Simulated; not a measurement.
Level of theory: DFT PBE, scalar-relativistic, plane waves, PAW. All cells share a 420 eV cutoff and Γ-centred k meshes spaced at most about 0.3 Å⁻¹ (about 0.25 or finer for metals, 2π included). No spin polarisation.

Temperature and zero-point effects are left out.

Question: Which of these relaxed structures of SiTe5 is the lowest in energy?
A.

```
CELL_PARAMETERS angstrom
3.92131 0.00000 0.00000
-1.96065 3.39595 0.00000
0.00000 0.00000 12.90803
ATOMIC_POSITIONS crystal
Si 0.66667 0.33333 0.00000
Te 0.00000 0.00000 0.86198
Te 0.66667 0.33333 0.67059
Te 0.00000 0.00000 0.50000
Te 0.66667 0.33333 0.32941
Te 0.00000 0.00000 0.13802
```

B.

```
CELL_PARAMETERS angstrom
0.00000 4.44972 4.44972
4.44972 0.00000 4.44972
4.44972 4.44972 0.00000
ATOMIC_POSITIONS crystal
Si 0.00000 0.00000 0.00000
Te 0.37543 0.37543 0.87370
Te 0.37543 0.87370 0.37543
Te 0.87370 0.37543 0.37543
Te 0.37543 0.37543 0.37543
Te 0.75000 0.75000 0.75000
```

C.

```
CELL_PARAMETERS angstrom
5.55240 0.00000 0.00000
-2.77620 4.80852 0.00000
0.00000 0.00000 6.31688
ATOMIC_POSITIONS crystal
Si 0.00000 0.00000 0.50000
Te 0.33333 0.66667 0.27410
Te 0.66667 0.33333 0.27410
Te 0.66667 0.33333 0.72590
Te 0.33333 0.66667 0.72590
Te 0.00000 0.00000 0.00000
```

Answer: A. The next of these, C, lies 230 meV/atom higher. Forms: A P-6m2; C P6/mmm; B F-43m. Counting Te atoms around Si (those within 1.25 times the shortest such distance or 1.15 times the sum of covalent radii, 1.27 where that leaves under three; a plus sign parts nearer from farther groups; the shortest distance is added where it exceeds 1.18 times the sum of covalent radii): A has Si 6; C has Si 2+12 from 3.2 Å; B has Si 16 from 3.7 Å. C holds Te–Te pairs (shortest 2.85 Å) (bonds between like non-metal atoms; other contacts aren't counted). All come from invented guesses. Even the lowest of the cells shown lies +0.24 eV/atom against the elements.

These runs have no spin–orbit coupling, which can matter for Te. Cells relaxed within their symmetry can be saddle points. Some structure types and database cells were kept out of the candidates from the start, so a known form may be missing.
